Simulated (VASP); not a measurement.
Here is a VASP 6.6.1 calculation.

File INCAR:

```
  ALGO = Normal
  EDIFF = 1E-6
  EDIFFG = -0.01
  ENCUT = 520
  GGA = PE
  IBRION = 2
  ISIF = 2
  ISMEAR = 0
  LASPH = True
  LCHARG = False
  LREAL = False
  LWAVE = False
  NELM = 60
  NSW = 40
  PREC = Accurate
  SIGMA = 0.01
```

KPOINTS

```
k-points
0
Gamma
  1 1 1
```

POSCAR

```
BH3
1.0
   11.0000000000      0.0000000000      0.0000000000
    0.0000000000     11.0000000000      0.0000000000
    0.0000000000      0.0000000000     11.0000000000
B H
1 3
Direct
    0.4870300000      0.5202640000      0.5066680000
    0.5758100000      0.5558290000      0.5576660000
    0.4610460000      0.4135010000      0.5097230000
    0.4264950000      0.5903390000      0.4490110000
```

Potentials or basis: VASP PAW PBE potentials, release 64 (B, H).

Run with:

```bash
$ cat potpaw_PBE.64/B/POTCAR potpaw_PBE.64/H/POTCAR > POTCAR
$ mpirun -np 1 vasp_gam > vasp.out
```

**Question.** Estimate the gap between the frontier levels.

**Answer.** 5.41 eV.

**Question.** What does it give for the energy gained by relaxing?

**Answer.** 0.9 meV/atom.

Final structure:
```
CELL_PARAMETERS angstrom
11.00000 0.00000 0.00000
0.00000 11.00000 0.00000
0.00000 0.00000 11.00000
ATOMIC_POSITIONS crystal
B 0.48759 0.52000 0.50578
H 0.57609 0.55571 0.55832
H 0.46076 0.41449 0.50977
H 0.42594 0.58973 0.44920
```

Cost: the PBE relaxation behind this (4 atoms in its input) took 5.7 min of wall time on one MPI rank of Intel Xeon Platinum 8488C (Sapphire Rapids). The host was shared, so the time is rough.
